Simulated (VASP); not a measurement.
Write the native input for VASP 6.6.1 that does the following.

```yaml
Task: electric field gradients
Functional: PBE
Potentials_or_basis: VASP PAW PBE potentials, release 64 (Ru_pv, N)
Cutoff: 520 eV
k_mesh: 14 × 14 × 14
Occupations: fermi-dirac, width 0.08 eV
Spin: no spin polarisation
Dipole_correction: no
Further_INCAR_settings: ALGO = Fast; EDIFF = 1e-08; NBANDS = 16
```

The structure of RuN lies in POSCAR:

```
RuN
1.0
    0.0000000000      2.1879212231      2.1879212231
    2.1879212231      0.0000000000      2.1879212231
    2.1879212231      2.1879212231      0.0000000000
Ru N
1 1
Direct
    0.0000000000      0.0000000000      0.0000000000
    0.5000000000      0.5000000000      0.5000000000
```

The cell comes from a database or a generator and needn't be the stable form of this composition.

The cell isn't the ideal one: volume scaled by 1.05, PAW files.

One way to write it, as run:

INCAR

```
SYSTEM = RuN
ALGO = Fast
EDIFF = 1E-8
ENCUT = 520
GGA = PE
ISIF = 2
ISMEAR = -1
LASPH = .TRUE.
LCHARG = .FALSE.
LEFG = .TRUE.
LREAL = .FALSE.
LWAVE = .FALSE.
NBANDS = 16
NELM = 60
PREC = Accurate
SIGMA = 0.08
```

KPOINTS

```
k-points
0
G
  14 14 14
  0 0 0
```

Potentials or basis: VASP PAW PBE potentials, release 64 (Ru_pv, N).

Command:

```console
$ cat potpaw_PBE.64/Ru_pv/POTCAR potpaw_PBE.64/N/POTCAR > POTCAR
$ mpirun -np 1 vasp_std > vasp.out
```

Results of the run:

- Pressure: -13.1 GPa
- Band gap on the k mesh: none (metal or under the smearing width)

Wall time 15 s on 1 thread of Intel(R) Xeon(R) 6975P-C (Granite Rapids), on a shared host, peak memory 0.16 GiB.
